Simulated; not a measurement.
The calculation used DFT PBE, scalar-relativistic, plane waves, PAW. Settings: cutoff 420 eV, Γ-centred meshes spaced at most about 0.3 Å⁻¹, and about 0.25 Å⁻¹ or finer for metals (2π included), Gaussian smearing. Spin is collinear in cells that carry moments; the others ran without spin or lost their moments.

Each guess is relaxed in cell and atoms at zero pressure, on a coarse mesh first where it starts far from rest and then on a converged one. The steps can't lower the symmetry of the start, but it can rise. Energies are static (0 K, no zero-point motion).

Two unrelaxed guesses for Sc3Te:

A.

```
CELL_PARAMETERS angstrom
0.00000 3.56820 3.56820
3.56820 0.00000 3.56820
3.56820 3.56820 0.00000
ATOMIC_POSITIONS crystal
Sc 0.25000 0.25000 0.25000
Sc 0.75000 0.75000 0.75000
Sc 0.50000 0.50000 0.50000
Te 0.00000 0.00000 0.00000
```

B.

```
CELL_PARAMETERS angstrom
4.60614 0.00000 0.00000
0.00000 4.60614 0.00000
0.00000 0.00000 4.27310
ATOMIC_POSITIONS crystal
Sc 0.00000 0.50000 0.00000
Sc 0.50000 0.00000 0.00000
Sc 0.00000 0.00000 0.00000
Te 0.00000 0.00000 0.50000
```

Task: Do they relax into the same structure? If not, which is lower?

Result: No. A ends lower, by 0.83 eV/atom. A: Fm-3m at 22.7 Å³/atom → Fm-3m (BiF3 (D0_3) type) at 22.8 Å³/atom; B: P4/mmm at 22.7 Å³/atom → P4/mmm at 39.0 Å³/atom. Counting Sc atoms around Te (those within 1.25 times the shortest such distance or 1.15 times the sum of covalent radii, 1.27 where that leaves under three; a plus sign parts nearer from farther groups), the end of A has Te 8+6 and the end of B has Te 2+8. End of A. Conventional cell: a = 7.143 Å. Around Sc on a site of symmetry -43m lie 4 Sc at 3.09 Å, 4 Te at 3.09 Å and 6 Sc at 3.57 Å; Sc on a site of symmetry m-3m has 8 Sc at 3.09 Å and 6 Te at 3.57 Å; Te is surrounded by 8 Sc at 3.09 Å and 6 Sc at 3.57 Å. End of B. Conventional cell: a = 5.359 Å, c = 5.427 Å. Sc on a site of symmetry mmm has 2 Sc at 2.68 Å; Sc on a site of symmetry 4/mmm has 4 Sc at 2.68 Å and 2 Te at 2.71 Å; Te is surrounded by 2 Sc at 2.71 Å and 8 Sc at 3.81 Å.

Ends held by symmetry can be saddle points. Neither end is the lowest form computed: that has the TiAl3 (D0_22) type, space group I4/mmm (No. 139) and lies 261 meV/atom below the better end. These runs have no spin–orbit coupling, which can matter for Te. The magnetic state reached may not be the lowest. Some structure types and database cells were kept out of the candidates from the start, so a known form may be missing.
